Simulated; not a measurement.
Structures of CsAg3: which is lowest?

Plane-wave DFT with scalar-relativistic PAW potentials, cutoff 420 eV, Γ-centred meshes chosen by cell and gap, Gaussian smearing with energies taken to zero width. Every cell was relaxed (cell and atoms) in a run of its own, within the symmetry of its start. Functional: PBE.

Relaxed structures (starts from databases or built by putting these elements on another compound's sites):
A. P6_3/mmc, 8 atoms in the computed cell, a = 5.928 Å, c = 9.733 Å; sites (symmetry × multiplicity) Cs -6m2 × 2, Ag -6m2 × 2 + 3m. × 4; start: built
B. Pm-3m, 4 atoms in the computed cell, a = 4.847 Å; sites (symmetry × multiplicity) Cs m-3m × 1, Ag 4/mm.m × 3; start: built
C. Fm-3m, 4 atoms in the computed cell, a = 7.811 Å; sites (symmetry × multiplicity) Cs m-3m × 4, Ag -43m × 8 + m-3m × 4; start: built

Task: Rank them by energy. Could pressure change the order?

Result:
| structure | group | E − E(lowest) (meV/atom) | V (Å³/atom) | gap on mesh (eV) |
| --- | --- | --- | --- | --- |
| C | Fm-3m | 0.0 | 29.79 | 0.00 |
| B | Pm-3m | 21.6 | 28.47 | 0.00 |
| A | P6_3/mmc | 171 | 37.02 | 0.00 |

C is lowest, 22 meV/atom under B. B is denser by 1.32 Å³/atom, so pressure favours it: ΔE/ΔV, with ΔE in eV and 1 eV/Å³ = 160.2 GPa, gives about 2.6 GPa for equal enthalpy if both cells were rigid, a rough figure since the two compress differently. Other structures may lie lower than all of these, and vibrations aren't counted.

Spin-orbit coupling is left out, which matters for the bands of heavy elements.

Time and hardware: 3 timed runs behind this (PBE cell relaxation; inputs of 4 to 8 atoms) took 38 s to 2.3 min of wall time each, on one thread of Arm Neoverse V1. Launch command: `dft run input.yaml --threads 1 --pin off --max-ram 2560MiB --backend cpu --events-out ev --progress --plain --runs-dir out`. The hosts were shared, and the program was a development build.
